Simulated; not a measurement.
Theory: DFT PBE, scalar-relativistic, plane waves, PAW. All cells share a 420 eV cutoff and Γ-centred k meshes spaced at most about 0.3 Å⁻¹ (about 0.25 or finer for metals, 2π included). Spin is collinear in cells that carry moments; the others ran without spin or lost their moments.

Each guess is relaxed in cell and atoms at zero pressure, on a coarse mesh first where it starts far from rest and then on a converged one. The steps can't lower the symmetry of the start, but it can rise. Energies are static (0 K, no zero-point motion).

Two unrelaxed guesses for H4RuCl:

Guess 1. (collinear spin from parallel moments)

Space group P4/mmm (No. 123). a = 3.250 Å, b = 3.250 Å, c = 5.602 Å, α = 90.00°, β = 90.00°, γ = 90.00°
| atom | site | symmetry | x | y | z |
| --- | --- | --- | --- | --- | --- |
| H | 2f | mmm. | 0.5000 | 0.0000 | 0.0000 |
| H | 2g | 4mm | 0.0000 | 0.0000 | 0.2770 |
| Ru | 1a | 4/mmm | 0.0000 | 0.0000 | 0.0000 |
| Cl | 1d | 4/mmm | 0.5000 | 0.5000 | 0.5000 |

Guess 2. (collinear spin from parallel moments)

Space group F-43m (No. 216). a = 6.876 Å, b = 6.876 Å, c = 6.876 Å, α = 90.00°, β = 90.00°, γ = 90.00°
```json
{"atom": "H", "site": "16e", "symmetry": ".3m", "x": "0.8748", "y": "0.3748", "z": "0.1252"}
{"atom": "Ru", "site": "4a", "symmetry": "-43m", "x": "0.0000", "y": "0.0000", "z": "0.0000"}
{"atom": "Cl", "site": "4c", "symmetry": "-43m", "x": "0.2500", "y": "0.2500", "z": "0.2500"}
```

Problem. Where do they end, and which end is lower?

Solution. Guess 1 ends lower, by 0.47 eV/atom. Guess 1: P4/mmm at 9.9 Å³/atom → P4/mmm at 9.6 Å³/atom; Guess 2: F-43m at 13.5 Å³/atom → F-43m at 7.7 Å³/atom. The shortest distance is 0.84 Å (H–H) in the end of guess 1 and 1.43 Å (H–H) in the end of guess 2. The end of guess 1 holds H–H pairs (shortest 0.84 Å); in the end of guess 2 the shortest H–H distance is 1.43 Å. End of guess 1. Conventional cell: a = 3.582 Å, c = 4.474 Å. H on a site of symmetry mmm has 2 Ru at 1.79 Å, 8 H at 2.53–2.55 Å and 4 Cl at 2.87 Å; Ru has 6 H at 1.79–1.82 Å; Cl has 8 H at 2.57 Å and 8 H at 2.87 Å (long contacts); 1 more site not described. End of guess 2. Conventional cell: a = 5.703 Å. Around H lie 3 H at 1.43 Å, 3 Ru at 2.33 Å and 3 Cl at 2.45 Å; Ru is surrounded by 12 H at 2.33 Å and 4 Cl at 2.47 Å; around Cl lie 12 H at 2.45 Å and 4 Ru at 2.47 Å.

Ends held by symmetry can be saddle points. Neither end is the lowest form computed: that has space group P4/mmm (No. 123) and lies 0.45 eV/atom below the better end. Even the lowest of the cells shown lies +0.65 eV/atom against the elements. With hydrogen, zero-point motion can shift such differences by 10 meV/atom or more. Another magnetic order may lie lower. Some structure types and database cells were kept out of the candidates from the start, so a known form may be missing.
